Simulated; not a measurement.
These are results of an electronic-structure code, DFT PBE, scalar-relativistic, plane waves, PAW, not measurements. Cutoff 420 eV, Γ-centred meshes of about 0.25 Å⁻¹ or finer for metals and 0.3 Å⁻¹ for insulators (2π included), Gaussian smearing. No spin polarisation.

All energies are static (0 K, no zero-point motion).

Compare these two cells of Cd₄O₃, each relaxed at this level.

A.

```
CELL_PARAMETERS angstrom
3.29107 0.00000 0.00000
-1.64553 2.85015 0.00000
0.00000 0.00000 11.17253
ATOMIC_POSITIONS crystal
Cd 0.33333 0.66667 0.37152
Cd 0.66667 0.33333 0.62848
Cd 0.66667 0.33333 0.89432
Cd 0.33333 0.66667 0.10568
O 0.00000 0.00000 0.23508
O 0.00000 0.00000 0.76492
O 0.00000 0.00000 0.50000
```

B.

```
CELL_PARAMETERS angstrom
3.30081 0.00000 0.00000
0.00000 3.30081 0.00000
0.00000 0.00000 10.17929
ATOMIC_POSITIONS crystal
Cd 0.50000 0.50000 0.76021
Cd 0.00000 0.00000 0.00000
Cd 0.50000 0.50000 0.23979
Cd 0.00000 0.00000 0.50000
O 0.00000 0.00000 0.76088
O 0.50000 0.50000 0.00000
O 0.00000 0.00000 0.23912
```

Question: Which form is favoured at zero pressure, and by what margin per atom?

Answer: B is lower, by 12 meV/atom. A has space group P-3m1 (No. 164), 15.0 Å³/atom and no gap on its mesh; B has space group P4/mmm (No. 123), 15.8 Å³/atom and no gap. Counting O atoms around Cd (those within 1.25 times the shortest such distance or 1.15 times the sum of covalent radii, 1.27 where that leaves under three; the shortest distance is added where it exceeds 1.18 times the sum of covalent radii; a slash parts the counts of unlike sites), A has Cd 3/6 and B has Cd 2 from 2.7 Å/5/6. The lower one is the more open, so pressure narrows the difference. In A, Cd on its first site has 6 O at 2.38–2.44 Å; around Cd on its second site lie 3 O at 2.39 Å; O on a site of symmetry 3m has 6 Cd at 2.39–2.44 Å; 1 more site not described. In B, Cd on a site of symmetry 4mm has 5 O at 2.33–2.44 Å; Cd on a site of symmetry 4/mmm has 6 O at 2.33–2.43 Å; O on a site of symmetry 4mm has 5 Cd at 2.33–2.43 Å and 1 Cd at 2.66 Å; 2 more sites not described. Both come from trial cells of a structure search, whose lowest cell (R-3m, 15.0 Å³/atom) lies 56 meV/atom below the lower of the two.

For metals, differences of a few meV/atom aren't resolved. Trial moments fell under 0.15 μB along the way in P-3m1 and P4/mmm; another start might hold them. With atoms moved at random, B came back. A had no clear such test and can be a saddle point. Some candidate types were left out of the draw beforehand, so a known form may be missing.

Wall times with 7 atoms in the input, where recorded: PBE single point (4 runs), 14 to 24 s each; PBE cell relaxation (3 runs), 86 s to 4 min each. They ran on one thread of Arm Neoverse V2. Launch command: `dft run input.yaml --threads 1 --pin off --max-ram 2560MiB --backend cpu --events-out ev --progress --plain --runs-dir out`. The times give a sense of scale, and aren't a controlled comparison. The hosts were shared, so the times are rough. The program was a development build.
